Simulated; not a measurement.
**MgH8Cl2O4: a single-point run**

The task is a single point on MgH8Cl2O4 that gives the gradients at the nuclei.

Computed with an electronic-structure code (DFT, PBE, plane-wave PAW, default files, scalar-relativistic (as first typed), unless a step's input says otherwise).

## Step 1: The system as given

It takes space group Pbcn (No. 60, orthorhombic). Conventional cell: a = 7.256 Å, b = 8.428 Å, c = 11.041 Å, α = 90.00°, β = 90.00°, γ = 90.00°. Mg (site symmetry 2) has 4 O at 2.07 Å and 2 Cl at 2.58 Å as nearest neighbours. Around H (site symmetry 1) lie 1 O at 0.98 Å. Around H (site symmetry 1) lie 1 O at 0.99 Å. Around Cl (site symmetry 1) lie 4 H at 2.19 to 2.20 Å and 1 Mg at 2.58 Å. O (site symmetry 2) is surrounded by 2 H at 0.99 Å. Around O (site symmetry 1) lie 2 H at 0.98 Å. Only part of the 9 independent sites is listed.

Structure file:

```cif
data_structure
_symmetry_space_group_name_H-M 'P 1'
_symmetry_Int_Tables_number 1
_cell_length_a 7.2557
_cell_length_b 8.4285
_cell_length_c 11.0412
_cell_angle_alpha 90.000
_cell_angle_beta 90.000
_cell_angle_gamma 90.000
_cell_volume 675.22
loop_
_atom_site_label
_atom_site_type_symbol
_atom_site_fract_x
_atom_site_fract_y
_atom_site_fract_z
_atom_site_occupancy
Mg1 Mg 0.50000 0.87742 0.25000 1
Mg2 Mg 0.00000 0.62258 0.75000 1
Mg3 Mg 0.50000 0.12258 0.75000 1
Mg4 Mg 0.00000 0.37742 0.25000 1
H1 H 0.70892 0.96757 0.05564 1
H2 H 0.79108 0.53243 0.55564 1
H3 H 0.20892 0.53243 0.94436 1
H4 H 0.29108 0.96757 0.44436 1
H5 H 0.29108 0.03243 0.94436 1
H6 H 0.20892 0.46757 0.44436 1
H7 H 0.79108 0.46757 0.05564 1
H8 H 0.70892 0.03243 0.55564 1
H9 H 0.69807 0.78387 0.05429 1
H10 H 0.80193 0.71613 0.55429 1
H11 H 0.19807 0.71613 0.94571 1
H12 H 0.30193 0.78387 0.44571 1
H13 H 0.30193 0.21613 0.94571 1
H14 H 0.19807 0.28387 0.44571 1
H15 H 0.80193 0.28387 0.05429 1
H16 H 0.69807 0.21613 0.55429 1
H17 H 0.57134 0.56082 0.30315 1
H18 H 0.92866 0.93918 0.80315 1
H19 H 0.07134 0.93918 0.69685 1
H20 H 0.42866 0.56082 0.19685 1
H21 H 0.42866 0.43918 0.69685 1
H22 H 0.07134 0.06082 0.19685 1
H23 H 0.92866 0.06082 0.30315 1
H24 H 0.57134 0.43918 0.80315 1
H25 H 0.57387 0.19427 0.30143 1
H26 H 0.92613 0.30573 0.80143 1
H27 H 0.07387 0.30573 0.69857 1
H28 H 0.42613 0.19427 0.19857 1
H29 H 0.42613 0.80573 0.69857 1
H30 H 0.07387 0.69427 0.19857 1
H31 H 0.92613 0.69427 0.30143 1
H32 H 0.57387 0.80573 0.80143 1
Cl1 Cl 0.22759 0.87847 0.09961 1
Cl2 Cl 0.27241 0.62153 0.59961 1
Cl3 Cl 0.72759 0.62153 0.90039 1
Cl4 Cl 0.77241 0.87847 0.40039 1
Cl5 Cl 0.77241 0.12153 0.90039 1
Cl6 Cl 0.72759 0.37847 0.40039 1
Cl7 Cl 0.27241 0.37847 0.09961 1
Cl8 Cl 0.22759 0.12153 0.59961 1
O1 O 0.50000 0.63190 0.25000 1
O2 O 0.00000 0.86810 0.75000 1
O3 O 0.50000 0.36810 0.75000 1
O4 O 0.00000 0.13190 0.25000 1
O5 O 0.68644 0.87580 0.10867 1
O6 O 0.81356 0.62420 0.60867 1
O7 O 0.18644 0.62420 0.89133 1
O8 O 0.31356 0.87580 0.39133 1
O9 O 0.31356 0.12420 0.89133 1
O10 O 0.18644 0.37580 0.39133 1
O11 O 0.81356 0.37580 0.10867 1
O12 O 0.68644 0.12420 0.60867 1
O13 O 0.50000 0.12305 0.25000 1
O14 O 0.00000 0.37695 0.75000 1
O15 O 0.50000 0.87695 0.75000 1
O16 O 0.00000 0.62305 0.25000 1
```

## Step 2: Running it

The input, input.yaml:

```yaml
crystal:
  lattice:
    - [7.2557, 0.0, 0.0]
    - [0.0, 8.4285, 0.0]
    - [0.0, 0.0, 11.0412]
  atoms:
    - { symbol: Mg, position: [0.5, 0.8774173942, 0.25] }
    - { symbol: Mg, position: [0.0, 0.6225826058, 0.75] }
    - { symbol: Mg, position: [0.5, 0.1225826058, 0.75] }
    - { symbol: Mg, position: [0.0, 0.3774173942, 0.25] }
    - { symbol: H, position: [0.7089199682, 0.9675726786, 0.0556447098] }
    - { symbol: H, position: [0.7910800318, 0.5324273214, 0.5556447098] }
    - { symbol: H, position: [0.2089199682, 0.5324273214, 0.9443552902] }
    - { symbol: H, position: [0.2910800318, 0.9675726786, 0.4443552902] }
    - { symbol: H, position: [0.2910800318, 0.0324273214, 0.9443552902] }
    - { symbol: H, position: [0.2089199682, 0.4675726786, 0.4443552902] }
    - { symbol: H, position: [0.7910800318, 0.4675726786, 0.0556447098] }
    - { symbol: H, position: [0.7089199682, 0.0324273214, 0.5556447098] }
    - { symbol: H, position: [0.698066328, 0.7838674751, 0.0542869842] }
    - { symbol: H, position: [0.801933672, 0.7161325249, 0.5542869842] }
    - { symbol: H, position: [0.198066328, 0.7161325249, 0.9457130158] }
    - { symbol: H, position: [0.301933672, 0.7838674751, 0.4457130158] }
    - { symbol: H, position: [0.301933672, 0.2161325249, 0.9457130158] }
    - { symbol: H, position: [0.198066328, 0.2838674751, 0.4457130158] }
    - { symbol: H, position: [0.801933672, 0.2838674751, 0.0542869842] }
    - { symbol: H, position: [0.698066328, 0.2161325249, 0.5542869842] }
    - { symbol: H, position: [0.571343909, 0.5608219501, 0.3031510071] }
    - { symbol: H, position: [0.928656091, 0.9391780499, 0.8031510071] }
    - { symbol: H, position: [0.071343909, 0.9391780499, 0.6968489929] }
    - { symbol: H, position: [0.428656091, 0.5608219501, 0.1968489929] }
    - { symbol: H, position: [0.428656091, 0.4391780499, 0.6968489929] }
    - { symbol: H, position: [0.071343909, 0.0608219501, 0.1968489929] }
    - { symbol: H, position: [0.928656091, 0.0608219501, 0.3031510071] }
    - { symbol: H, position: [0.571343909, 0.4391780499, 0.8031510071] }
    - { symbol: H, position: [0.5738714716, 0.1942701331, 0.3014322214] }
    - { symbol: H, position: [0.9261285284, 0.3057298669, 0.8014322214] }
    - { symbol: H, position: [0.0738714716, 0.3057298669, 0.6985677786] }
    - { symbol: H, position: [0.4261285284, 0.1942701331, 0.1985677786] }
    - { symbol: H, position: [0.4261285284, 0.8057298669, 0.6985677786] }
    - { symbol: H, position: [0.0738714716, 0.6942701331, 0.1985677786] }
    - { symbol: H, position: [0.9261285284, 0.6942701331, 0.3014322214] }
    - { symbol: H, position: [0.5738714716, 0.8057298669, 0.8014322214] }
    - { symbol: Cl, position: [0.2275946356, 0.8784724451, 0.0996065785] }
    - { symbol: Cl, position: [0.2724053644, 0.6215275549, 0.5996065785] }
    - { symbol: Cl, position: [0.7275946356, 0.6215275549, 0.9003934215] }
    - { symbol: Cl, position: [0.7724053644, 0.8784724451, 0.4003934215] }
    - { symbol: Cl, position: [0.7724053644, 0.1215275549, 0.9003934215] }
    - { symbol: Cl, position: [0.7275946356, 0.3784724451, 0.4003934215] }
    - { symbol: Cl, position: [0.2724053644, 0.3784724451, 0.0996065785] }
    - { symbol: Cl, position: [0.2275946356, 0.1215275549, 0.5996065785] }
    - { symbol: O, position: [0.5, 0.6318982407, 0.25] }
    - { symbol: O, position: [0.0, 0.8681017593, 0.75] }
    - { symbol: O, position: [0.5, 0.3681017593, 0.75] }
    - { symbol: O, position: [0.0, 0.1318982407, 0.25] }
    - { symbol: O, position: [0.6864378172, 0.8758014329, 0.1086690325] }
    - { symbol: O, position: [0.8135621828, 0.6241985671, 0.6086690325] }
    - { symbol: O, position: [0.1864378172, 0.6241985671, 0.8913309675] }
    - { symbol: O, position: [0.3135621828, 0.8758014329, 0.3913309675] }
    - { symbol: O, position: [0.3135621828, 0.1241985671, 0.8913309675] }
    - { symbol: O, position: [0.1864378172, 0.3758014329, 0.3913309675] }
    - { symbol: O, position: [0.8135621828, 0.3758014329, 0.1086690325] }
    - { symbol: O, position: [0.6864378172, 0.1241985671, 0.6086690325] }
    - { symbol: O, position: [0.5, 0.1230539922, 0.25] }
    - { symbol: O, position: [0.0, 0.3769460078, 0.75] }
    - { symbol: O, position: [0.5, 0.8769460078, 0.75] }
    - { symbol: O, position: [0.0, 0.6230539922, 0.25] }
kpoints:
  mp_grid: { grid: [3, 3, 2] }
scf:
  occupations: { method: fermi_dirac, width: 0.02 }
  max_iter: "yes please"
hamiltonian:
  xc: pbe
  pseudopotentials: { kind: paw }
output:
  forces: true
  stress: true
  populations: true
  efg:
    quadrupole_moments_barn: { Mg: 0.1994, H: 0.00285783, Cl: -0.08112, O: -0.02558 }
    contact_densities: true
```

Run with:

```sh
$ dft run input.yaml --threads 1 --pin off --max-ram 3072MiB --backend cpu --events-out ev --progress --plain --runs-dir out
```

Standard output:

```text
Error: YAML parse error: error: line 71 column 13: invalid u64
  --> <input>:71:13
   |
69 | scf:
70 |   occupations: { method: fermi_dirac, width: 0.02 }
71 |   max_iter: "yes please"
   |             ^ invalid u64
72 | hamiltonian:
73 |   xc: pbe
   |
```

Run time: 0.01 s. Hardware: 1 thread of Arm Neoverse N1, shared host; peak memory 0.09 GiB.

## Step 3: Reading the log

The program refused the input before any cycle. The line that matters: «line 71 column 13: invalid u64»

The suspect setting: scf.max_iter is yes please. The key wants another kind of value (number, word, list or true/false) than the one typed.

Fix: delete scf.max_iter (the default then holds).

## Step 4: Second try

Besides the cure, the input differs in hamiltonian.pseudopotentials.

Edit input.yaml of step 2 so:

```diff
@@ -70,6 +70,5 @@
   occupations: { method: fermi_dirac, width: 0.02 }
-  max_iter: "yes please"
 hamiltonian:
   xc: pbe
-  pseudopotentials: { kind: paw }
+  pseudopotentials: { kind: paw, frozen_core: stored }
 output:
```

Run with:

```sh
$ dft run input.yaml --threads 1 --pin off --max-ram 3072MiB --backend cpu --events-out ev --progress --plain --runs-dir out
```

The main lines of its log:

```text
[...]
Basis set: ecut = 420 eV, 13185 PW (Γ), exchange–correlation on 100×120×150 points (8 copies of the dense FFT grid, shifted against one another)
[...]
k-points: 8 of 18
[...]
SCF iter   1: F=—  HF=-25952.713756 eV  |F-HF|=—  |Δ(HF+E_count)|=         —  Δρ=1.47e-3  dr2=1.28e-2  ethr=1.77e-3  ⟨swp⟩=6.0  Hψ=6203  notcnv=0  defer=168
preconditioner: auto → Resta (q_TF=auto, 2.270 Å⁻¹)  ε∞=2.5  [insulator: Δε(μ)=5.352 eV  Ē_g=16.366 eV  σ=0.020 eV  W_gap=1.00  n_scr=128 (ndim 8)  ℏωp=19.8 eV  f_vac=0.131  D(μ)=0.00/eV (n_scr^D=0)  ε∞_Penn≈2.5]
SCF iter   2: F=—  HF=-25952.702782 eV  |F-HF|=—  |Δ(HF+E_count)|=   1.10e-2  Δρ=7.83e-4  dr2=2.55e-3  ethr=5.73e-6  ⟨swp⟩=2.6  Hψ=2939  notcnv=0  defer=435
[...]
SCF iter   7: F=—  HF=-25952.693324 eV  |F-HF|=—  |Δ(HF+E_count)|=   3.54e-7  Δρ=5.25e-6  dr2=1.55e-7  ethr=4.46e-11  ⟨swp⟩=14.0  Hψ=8764  notcnv=0
SCF iter   8: F=-25952.693324 eV  HF=-25952.693324 eV  |F-HF|=8.19e-9  |Δ(HF+E_count)|=   2.76e-8  Δρ=1.11e-6  dr2=8.12e-9  ethr=4.46e-11  ⟨swp⟩=4.0  Hψ=3818  notcnv=0
[...]
SCF converged after 8 iterations
Free energy (F): -25952.693324 eV
[...]
E sigma→0 (E₀):  -25952.693324 eV
Fermi energy:    2.193911 eV
[...]
  P = ⅓ Tr σ = 0.5879 GPa (5.879 kbar)
[...]
```

Wall time 3.4 min (1 thread of Arm Neoverse N1, shared host); peak memory 1.4 GiB.

Like atoms gathered into sites:

| site | atoms | first shell | V_zz (10²¹ V/m²) | η | C_Q (MHz) |
| --- | --- | --- | --- | --- | --- |
| Mg | 1, 2, 3, 4 | 4 O at 2.07 Å, 2 Cl at 2.58 Å | 2.10 | 0.31 | 10.1 (²⁵Mg) |
| H5 | 5, 6, 7, 8, … | 1 O at 0.98 Å; also 1 Cl at 2.20 Å | 3.60 | 0.13 | 0.249 (²H) |
| H13 | 13, 14, 15, 16, … | 1 O at 0.98 Å; also 1 Cl at 2.19 Å | 3.59 | 0.13 | 0.248 (²H) |
| H21 | 21, 22, 23, 24, … | 1 O at 0.99 Å; also 1 Cl at 2.19 Å | 3.52 | 0.14 | 0.243 (²H) |
| H29 | 29, 30, 31, 32, … | 1 O at 0.98 Å; also 1 Cl at 2.20 Å | 3.54 | 0.14 | 0.245 (²H) |
| Cl | 37, 38, 39, 40, … | 1 Mg at 2.58 Å; also 4 H at 2.19–2.20 Å | 1.91 | 1.00 | -3.75 (³⁵Cl) |
| O45 | 45, 46, 47, 48 | 2 H at 0.99 Å, 1 Mg at 2.07 Å | -15.55 | 0.64 | 9.62 (¹⁷O) |
| O49 | 49, 50, 51, 52, … | 2 H at 0.98 Å, 1 Mg at 2.07 Å | -15.14 | 0.67 | 9.37 (¹⁷O) |
| O57 | 57, 58, 59, 60 | 2 H at 0.98 Å, 1 Mg at 2.07 Å | -15.68 | 0.63 | 9.70 (¹⁷O) |

V_zz is the principal component of the electric field gradient with the largest magnitude, η = (V_xx − V_yy)/V_zz and C_Q = eQV_zz/h. Nuclear quadrupole moments: year-2017 set (Pyykkö).

## Step 5: Outcome

| quantity | value |
| --- | --- |
| first try | refused |
| cause | value of the wrong kind |
| second try | converged, 8 SCF cycles |
| energy (zero set by the potentials) | -25952.6933 eV |
| pressure | 0.59 GPa |
| gap on the mesh | 5.34 eV |
| largest force | 0.004 eV/Å |
| largest V_zz in size | 15.68 × 10²¹ V/m² at O57 |

What this shows: The mended input goes through in 8 SCF cycles. The largest force in the second run is 0.004 eV/Å, so the atoms are close to their relaxed places.

The gaps are Kohn-Sham values of a semilocal functional, not quasiparticle or optical gaps. Such gaps usually fall short of the measured ones.
